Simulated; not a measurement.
**Phonon-limited resistivity of YB$_{2}$ — the program, plane waves and PAW**

Space group P6/mmm (No. 191), 3 atoms in the cell of the first input below: a = 3.274 Å, b = 3.274 Å, c = 3.823 Å, α = 90.00°, β = 90.00°, γ = 120.00°.

The cell was built from a prototype of a structure type listed for this compound, relaxed without spin–orbit coupling to zero pressure (pressure 0.0 GPa with this functional, without spin–orbit coupling). Functional: PBEsol.

Input:

```yaml
crystal:
  lattice:
    - [3.2738893715, 0.0, 0.0]
    - [-1.6369446858, 2.8352713649, 0.0]
    - [0.0, 0.0, 3.82269364]
  atoms:
    - { symbol: "Y", position: [0.0, 0.0, 0.0] }
    - { symbol: B, position: [0.3333333333, 0.6666666667, 0.5] }
    - { symbol: B, position: [0.6666666667, 0.3333333333, 0.5] }
basis:
  ecutwfc: 420
  ecutrho_ratio: 4
kpoints:
  mp_grid: { grid: [12, 12, 10] }
hamiltonian:
  xc: pbesol
scf:
  occupations: { method: methfessel_paxton, width: 0.2 }
output: {}
phonons:
  supercell: [2, 2, 2]
  qpath:
    path:
      - [[0.0, 0.0, 0.0], [0.5, 0.0, 0.0], [0.33333333, 0.33333333, 0.0], [0.0, 0.0, 0.0], [0.0, 0.0, 0.5], [0.5, 0.0, 0.5], [0.33333333, 0.33333333, 0.5], [0.0, 0.0, 0.5]]
      - [[0.5, 0.0, 0.5], [0.5, 0.0, 0.0]]
      - [[0.33333333, 0.33333333, 0.5], [0.33333333, 0.33333333, 0.0]]
    npoints: 6
  electrical_resistivity: { mesh: [24, 24, 20], temperatures: [50, 100, 200, 300, 500] }
  superconductivity: { mesh: [24, 24, 20], eliashberg_equations: false }
```

```bash
dft run input.yaml --threads 8 --pin off --max-ram 15360MiB --backend cpu --events-out ev --progress --plain --runs-dir out
```

Time: 42 s on 8 threads of Intel(R) Xeon(R) 6975P-C (Granite Rapids), with other jobs on the host, peak memory 2.5 GiB.

λ_tr,xx from the finest mesh down: 0.421, 0.425, 0.448. The next coarser mesh moves the resistivity at 300 K by 1 % along the axis that moves most.

The run gives λ_tr,xx = 0.421 and a Drude plasma energy ħω_p,xx = 5.53 eV.

**Question.** Estimate the resistivity along x at 300 K from the high-temperature formula.

**Answer.** ħ/τ = 2π λ_tr k_B T = 0.0684 eV and ρ = 1/(ε0 ω_p² τ) = 16.63 μΩ cm. The Boltzmann solution gives 11.69 μΩ cm, so the estimate is 42 % high.

| T (K) | ρ_xx (μΩ cm) | ρ_zz (μΩ cm) | formula, xx | R_H, field along x (10⁻¹¹ m³/C) | R_H, field along z (10⁻¹¹ m³/C) |
| --- | --- | --- | --- | --- | --- |
| 50 | 0.09 | 0.12 | 2.77 | -15.1* | -15.5 |
| 100 | 1.10 | 1.32 | 5.54 | -9.6* | -10.5 |
| 200 | 5.64 | 6.84 | 11.09 | 2.56* | -11 |
| 300 | 11.69 | 14.64 | 16.63 | 6.36* | -10.7 |
| 500 | 23.93 | 30.52 | 27.72 | 8.07* | -9.75 |

A star marks Hall coefficients that aren't converged: the next coarser mesh moves them by over a fifth (field along x at 300 K: 6.36 against 8.49). The sign of R_H depends on the direction of the field, so it shows no single kind of carrier. At 300 K the next coarser mesh moves R_H by up to 33 %.

At 50 K the solution is 0.032 times the linear formula, and at 500 K 0.86 times. The formula is meant for temperatures above the phonon energies and for bands that vary little within k_B T.

Caveats: small supercell, couplings not converged in it.

The resistivity approaches the linear law from below, as expected when phonons freeze out. Light boron atoms in stiff covalent sheets give high-frequency modes that are still not fully classical at room temperature, so the formula, which assigns every mode its classical population, overestimates the scattering. Between 300 and 500 K the calculated curve even rises faster than the formula, which is how the gap closes.

Transport along z is the more resistive at every temperature, but only modestly. This suggests that yttrium d states mixed with boron π states carry current between the sheets as well as within them. Whether the remaining anisotropy comes from band velocities or from scattering can't be decided without the plasma energy along z. The moderate transport coupling would fit boron σ bands largely filled by yttrium's extra valence electron compared with magnesium in MgB₂, though no band character is given to confirm it. In real samples, defect scattering would add a residual term that dominates at the lowest temperatures.
